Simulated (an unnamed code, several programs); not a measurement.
Rb₂BrF, ordered on the rocksalt lattice (R-3m) with 4 atoms a cell, relaxed with r2SCAN in the unnamed code (plane waves, PAW): space group R-3m (No. 166), trigonal; a = 4.383 Å, c = 22.061 Å in the conventional setting, 30.58 Å³ an atom. Around F lie 6 Rb at 2.92 Å; around Br lie 6 Rb at 3.36 Å; around Rb lie 3 F at 2.92 Å and 3 Br at 3.36 Å. The cell was then scaled with its shape and fractional coordinates held, which makes it stiffer than a relaxed compression. Computed, not measured; no magnetism was allowed, and whether the structure is a known phase isn't checked.

| V (Å³/atom) | E (meV/atom) |
| --- | --- |
| 28.749 | 7.79 |
| 30.585 | 0.00 |
| 31.502 | 1.70 |
| 32.420 | 6.32 |

Task: Pass a cubic E = c₀ + c₁u + c₂u² + c₃u³, with u = V − 30.814 Å³, through these points.

Result: c₀ = 0.12, c₁ = +0.983, c₂ = 2.004, c₃ = -0.1314 (meV and Å³).

Task: Where is the minimum, and what bulk modulus follows?

Result: dE/du = 0 at u = -0.240, so V₀ = 30.57 Å³. B = V₀ d²E/dV² = 30.57 × (2c₂ + 6c₃u) = 30.57 × 4.196 = 128 meV/Å³, and 1 meV/Å³ is 0.16022 GPa: 21 GPa. A third-order Birch-Murnaghan fit to all five points gives 30.57 Å³ and 20 GPa.

Task: Predict the energy and the pressure at the withheld volume, 29.667 Å³.

Result: With u = -1.147: E ≈ 1.83 meV and P = −dE/dV ≈ +0.66 GPa. The run gives 1.79 meV and, from its stress, +0.66 GPa.

Run times: 5 of the runs behind this (r2SCAN single point; inputs of 4 atoms) took 7 to 8.2 s of wall time each (median 7.4 s), on 2 threads of Intel Xeon Platinum 8259CL (Skylake/Cascade Lake). Launch command: `dft run input.yaml --threads 2 --pin off --max-ram 2764MiB --backend cpu --events-out ev --progress --plain --runs-dir out`. The hosts were shared, and the unnamed code was a development build.
